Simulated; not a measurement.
Computed with an electronic-structure code (plane waves, PAW, 420 eV cutoff): PBEsol, scalar-relativistic, no spin polarisation, 10×10×10 k-mesh, Gaussian smearing of 0.05 eV. The datasets are the program's generated set soft_2.

A crystal of composition XF3, relaxed at this level of theory, gives this pattern between 10° and 80°.

Cu Kα1 powder pattern (kinematic, no thermal factors).
| 2θ (°) | relative intensity |
| --- | --- |
| 27.10 | 100 |
| 31.39 | 52 |
| 44.98 | 79 |
| 53.31 | 51 |
| 55.88 | 15 |
| 65.51 | 12 |
| 72.25 | 22 |
| 74.44 | 20 |

Q: Which lattice and cell does the pattern come from?

A: Cubic, space group Fm-3m (No. 225), a = 5.695 Å, b = 5.695 Å, c = 5.695 Å, α = 90.00°, β = 90.00°, γ = 90.00°. The line positions fix the lattice at most, not the space group, and lines under 1 % of the strongest aren't listed; this is the group of the computed cell.

The calculation on XF3, where X is one element, gave:

```json
{"Band gap": "4.10 eV", "Smallest direct gap": "4.23 eV", "Formation energy from the elements (0 K, uncorrected)": "-2.21 eV/atom", "Bulk modulus (Birch–Murnaghan)": "145 GPa", "Elastically stable": "no (eigenvalue of -34 GPa)"}
```

Sites: X on 4a, F on 4b, F on 8c.

Q: Which element is X?
A. At
B. Pb
C. Tl
D. Bi

A: D. X is Bi, so the compound is BiF3.

The start was a prototype's sites filled with these elements; the Crystallography Open Database holds the compound in this structure.

Kohn–Sham gaps of semilocal functionals lie under measured ones, often by a third or more. Scalar-relativistic only: spin–orbit splittings of the heavy atoms' levels are missing. The relaxed cell is 5 % smaller in volume than the cell of this structure in the Crystallography Open Database (12.09 Å³/atom, 2007).

Wall time of the runs with 4 atoms in the input, where recorded: PBEsol single point (5 runs), 1.5 to 6.4 s each; PBEsol elastic-constant run, 38 s. They ran on 4 threads (processor not recorded). Launch command: `dft run input.yaml --threads 4 --pin off --max-ram 4096MiB --backend cpu --events-out ev --progress --plain --runs-dir out`. The times give a sense of scale, and aren't a controlled comparison. The program was a development build.
